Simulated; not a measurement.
Relaxed sheet of YbF$_{2}$:

```yaml
crystal:
  lattice:
    - [3.69165, 0.00000, 0.00000]
    - [-1.84583, 3.19706, 0.00000]
    - [0.00000, 0.00000, 32.00000]
  periodic: [true, true, false]
  atoms:
    - { symbol: Yb, position: [0.00000, 0.00000, 0.50000] }
    - { symbol: F, position: [0.33333, 0.66667, 0.53055] }
    - { symbol: F, position: [0.66667, 0.33333, 0.46945] }
```

Computed with an electronic-structure code, DFT PBE+D3(BJ), scalar-relativistic, plane waves, PAW. Cutoff 420 eV; k points 15×15×1 on the computed 3-atom cell (Γ-centred); Gaussian smearing, width 0.10 eV; no spin polarisation. The sheet is isolated along c (Coulomb cut-off).

Atoms relax at each strain; gaps are the least on the k mesh and, where one was run, the band path; stress is positive in compression; a small gap beside an unstrained semimetal counts as not resolved, since a crossing can lie between the k points. Unstrained, the gap is none (metal or semimetal) and the thickness 1.955 Å.

Under strain along x (y held):

```
strain (%)  ΔE (meV/cell)  σxx (N/m)  σyy (N/m)                        gap  thickness (Å)
        -2              ?          ?          ?                          ?              ?
        +2            6.7      -0.83      -0.18  none (metal or semimetal)          1.911
        +5           39.2      -2.01      -0.44  none (metal or semimetal)          1.845
```

Task: Fill in the missing row.

Result: ΔE (meV/cell): 5.7, σxx (N/m): 0.87, σyy (N/m): 0.20, gap: none (metal or semimetal), thickness (Å): 2.003.

Spin-orbit coupling is left out, which matters for the bands of heavy elements. Without a Hubbard U the f levels lie too near the Fermi level, so gaps, band edges and the localisation of f electrons are unreliable. The sheet is a generated trial structure of the 1T type, which may not exist.

The stresses at ±2 % give C11 = 43 N/m along the strain and C12 = 10 N/m across it. The energy's curvature, (ΔE₊ + ΔE₋)/(ε²·A) with A = 11.80 Å², gives 42 N/m for C11.

Wall time of the runs with 3 atoms in the input, where recorded: PBE+D3(BJ) cell relaxation, 22 s; PBE+D3(BJ) relaxation (3 runs), 49 to 64 s each. They ran on 2 threads of Arm Neoverse V2. Launch command: `dft run input.yaml --threads 2 --pin off --max-ram 5632MiB --backend cpu --events-out ev --progress --plain --runs-dir out`. Each time covers all that its run computed. The hosts were shared with other jobs. The program was a development build.
